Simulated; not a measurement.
Structure relaxation of SbAs2

These are results of DFT PBE, scalar-relativistic, plane waves, PAW, not measurements. Cutoff 420 eV, Γ-centred k mesh, Gaussian smearing, no spin polarisation in the final step.

The start puts SbAs2 on the sites of a reported VNi2 cell (Immm, No. 71), with Sb in place of V, As in place of Ni, at a guessed volume.

```
Sb As
1.0
    -1.62334    2.25137    4.84720
     1.62334   -2.25137    4.84720
     1.62334    2.25137   -4.84720
Sb As
1 2
Direct
  0.00000 0.00000 0.00000
  0.33400 0.33400 0.00000
  0.66600 0.66600 0.00000
```

Steps on the 6×6×6 mesh (3 atoms). 11 of 13 steps are shown, and the free energy counts from the last. Trial steps that were taken back and renewals of the plane-wave basis can be among the rows.

| step | ΔF (meV/atom) | V (Å³/atom) | P (GPa) | largest force component (eV/Å) |
| --- | --- | --- | --- | --- |
| 1 | 132.0 | 23.62 | -4.26 | 0.004 |
| 2 | 99.4 | 21.41 | 1.84 | 0.047 |
| 3 | 72.7 | 21.24 | 2.44 | 0.069 |
| 4 | 48.2 | 21.13 | 3.12 | 0.095 |
| 5 | 24.0 | 21.65 | 1.44 | 0.029 |
| 6 | 7.9 | 22.13 | -0.28 | 0.033 |
| 8 | 2.5 | 21.86 | 0.44 | 0.004 |
| 9 | 6.3 | 22.51 | -1.83 | 0.037 |
| 10 | 2.3 | 21.98 | 0.01 | 0.004 |
| 11 | 0.2 | 21.98 | 0.21 | 0.004 |
| 13 | 0.0 | 22.04 | 0.02 | 0.013 |

Steps on the 16×16×16 mesh (3 atoms). 9 of 14 steps are shown, and the free energy counts from the last.

| step | ΔF (meV/atom) | V (Å³/atom) | P (GPa) | largest force component (eV/Å) |
| --- | --- | --- | --- | --- |
| 1 | 96.6 | 22.04 | 0.20 | 0.107 |
| 2 | 88.9 | 22.10 | -0.29 | 0.265 |
| 3 | 68.0 | 21.96 | 0.03 | 0.347 |
| 5 | 10.6 | 22.98 | -1.48 | 0.032 |
| 6 | 7.0 | 22.58 | 0.10 | 0.180 |
| 7 | 3.1 | 22.08 | 0.78 | 0.037 |
| 8 | 2.6 | 22.30 | 0.01 | 0.000 |
| 12 | 0.0 | 22.39 | 0.04 | 0.004 |
| 14 | 0.0 | 22.41 | -0.02 | 0.002 |

A final relaxation ran on a 16×16×16 mesh. The relaxed crystal, I4/mmm (No. 139):

```cif
data_structure
_symmetry_space_group_name_H-M 'I4/mmm'
_symmetry_Int_Tables_number 139
_cell_length_a 3.5460
_cell_length_b 3.5460
_cell_length_c 10.6914
_cell_angle_alpha 90.000
_cell_angle_beta 90.000
_cell_angle_gamma 90.000
_cell_volume 134.43
loop_
_atom_site_label
_atom_site_type_symbol
_atom_site_symmetry_multiplicity
_atom_site_Wyckoff_symbol
_atom_site_fract_x
_atom_site_fract_y
_atom_site_fract_z
_atom_site_occupancy
Sb1 Sb 2 a 0.00000 0.00000 0.00000 1
As1 As 4 e 0.00000 0.00000 0.29958 1
```

```json
{
 "Volume per atom": "22.41 Å³",
 "Density": "6.71 g/cm³",
 "Energy over the elements": "0.31 eV/atom",
 "Gap on the 16×16×16 mesh": "0 eV (a metal)"
}
```

The zero of energy is the elements' standard structures at the same level; no fitted shifts are applied.

The final run used a 16×16×16 mesh on its 3-atom cell and 0.10 eV smearing. For metals, differences of a few meV/atom aren't resolved. Spin–orbit coupling is left out.

Symmetry constrained the relaxation, so the result can be a saddle point.

Run times: 5 timed runs behind this (inputs of 2 to 3 atoms) needed 4 s to 7 min of wall time each (median 18 s), on one thread (processor not recorded). Among them: PBE single point, 4 s; PBE cell relaxation (2 runs), 58 s to 7 min each. This isn't a like-for-like benchmark. The program was a development build.
